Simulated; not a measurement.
Level of theory: DFT PBE, scalar-relativistic, plane waves, PAW. Settings: cutoff 420 eV, Γ-centred meshes spaced at most about 0.3 Å⁻¹ (2π included), Gaussian smearing. No spin polarisation.

These are static total energies at zero pressure.

Compare these two cells of Ba3As2, each relaxed at this level.

A.

```cif
data_structure
_symmetry_space_group_name_H-M 'R-3c:H'
_symmetry_Int_Tables_number 167
_cell_length_a 8.3564
_cell_length_b 8.3564
_cell_length_c 21.9676
_cell_angle_alpha 90.000
_cell_angle_beta 90.000
_cell_angle_gamma 120.000
_cell_volume 1328.46
loop_
_atom_site_label
_atom_site_type_symbol
_atom_site_symmetry_multiplicity
_atom_site_Wyckoff_symbol
_atom_site_fract_x
_atom_site_fract_y
_atom_site_fract_z
_atom_site_occupancy
Ba1 Ba 18 e 0.29375 0.00000 0.25000 1
As1 As 12 c 0.33333 0.66667 0.02114 1
```

B.

```cif
data_structure
_symmetry_space_group_name_H-M 'P-3m1'
_symmetry_Int_Tables_number 164
_cell_length_a 5.5875
_cell_length_b 5.5875
_cell_length_c 7.1204
_cell_angle_alpha 90.000
_cell_angle_beta 90.000
_cell_angle_gamma 120.000
_cell_volume 192.52
loop_
_atom_site_label
_atom_site_type_symbol
_atom_site_symmetry_multiplicity
_atom_site_Wyckoff_symbol
_atom_site_fract_x
_atom_site_fract_y
_atom_site_fract_z
_atom_site_occupancy
Ba1 Ba 2 d 0.66667 0.33333 0.80612 1
Ba2 Ba 1 b 0.00000 0.00000 0.50000 1
As1 As 2 d 0.33333 0.66667 0.71556 1
```

Question: Which form is favoured at zero pressure, and by what margin per atom?

Answer: B is lower, by 5 meV/atom. A has the anti-corundum type, space group R-3c (No. 167), 44.3 Å³/atom and a gap of 0.69 eV on its mesh; B has space group P-3m1 (No. 164), 38.5 Å³/atom and a gap of 0.41 eV. Counting As atoms around Ba (those within 1.25 times the shortest such distance or 1.15 times the sum of covalent radii; a plus sign parts nearer from farther groups; a slash parts the counts of unlike sites), A has Ba 4 and B has Ba 4+1/6. The denser one is the lower, and pressure would at first widen the difference. Both come from invented guesses.

Kohn–Sham gaps at this level usually fall short of measured ones. Cells relaxed within their symmetry can be saddle points.
